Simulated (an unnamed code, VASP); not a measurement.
## Two plane-wave programs on AlP

INCAR

```
SYSTEM = AlP
ALGO     = Normal         ! electronic algorithm
EDIFF    = 1E-7           ! SCF threshold, eV
ENCUT    = 520            ! plane-wave cutoff, eV
GGA      = PE             ! functional
ISIF     = 2              ! what is computed and relaxed
ISMEAR   = -1             ! smearing method
LASPH    = .True.         ! aspherical terms in the spheres
LCHARG   = .True.         ! write CHGCAR
LELF     = .True.         ! ELF
LREAL    = .False.        ! projectors in reciprocal space
LVHAR    = .True.       
LWAVE    = .False.        ! write WAVECAR
NBANDS   = 11             ! bands
NELM     = 60             ! most SCF steps
PREC     = Accurate       ! precision mode
SIGMA    = 0.0507         ! smearing width, eV
```

The input KPOINTS:

```
k-points
0
Gamma
  6 6 6
  0 0 0
```

The input POSCAR:

```
AlP
1.0
    0.0000000000      2.5701130000      2.5701130000
    2.5701130000      0.0000000000      2.5701130000
    2.5701130000      2.5701130000      0.0000000000
P Al
1 1
Direct
    0.5000000000      0.5000000000      0.5000000000
    0.0000000000      0.0000000000      0.0000000000
```

Input for the unnamed code:

```yaml
crystal:
  lattice:
    - [0.0, 2.570113, 2.570113]
    - [2.570113, 0.0, 2.570113]
    - [2.570113, 2.570113, 0.0]
  atoms:
    - { symbol: P, position: [0.5, 0.5, 0.5] }
    - { symbol: Al, position: [0.0, 0.0, 0.0] }
  symmetry: { tolerance: 0.0003 }
kpoints:
  mp_grid: { grid: [6, 6, 6], shift: [0, 0, 0] }
magnetization:
  spin_polarized: false
scf:
  occupations: { method: fermi_dirac, width: 0.0507 }
hamiltonian:
  pseudopotentials: { kind: paw }
  xc: pbe
basis:
  ecutwfc: 420
output:
  forces: true
  stress: true
  eigenvalues: true
```

The cell was built by a generator and needn't be a form met in nature.

Alike in both runs: task single point; functional PBE; k mesh 6 × 6 × 6; occupations fermi-dirac, width 0.0507 eV; no spin polarisation.

|  | VASP | unnamed code |
| --- | --- | --- |
| version | VASP 6.6.1 | unnamed code |
| potentials or method | VASP PAW PBE potentials, release 64 (P, Al) | PAW plane waves |
| plane-wave cutoff (eV) | 520 | 420 |
| valence electrons in the cell | 8 | 8 |

VASP gave:

| Property | Result |
| --- | --- |
| gap on the k mesh at the Fermi level (eV) | none |
| pressure (GPa) | -3.4 |

Problem. Which values does the unnamed code return?

Solution. gap on the k mesh at the Fermi level (eV): none; pressure (GPa): -3.3.

A gap of «none» marks a metal or a gap that the smearing closes.

Cost of the runs:

|  | unnamed code | VASP |
| --- | --- | --- |
| wall time | 0.59 s | not given |
| run on | 1 thread | 1 core |
| processor | Arm Neoverse V1 | Intel Xeon Platinum 8559C (Emerald Rapids) |
| launch command | `dft run input.yaml --threads 1 --pin off --max-ram 2560MiB --backend cpu --events-out ev --progress --plain --runs-dir out` | `mpirun -np 1 vasp_std > vasp.out` |

Each time is that of a single run on a shared host, so it is rough. A time includes anything else that the run computed. The unnamed code was a development build.
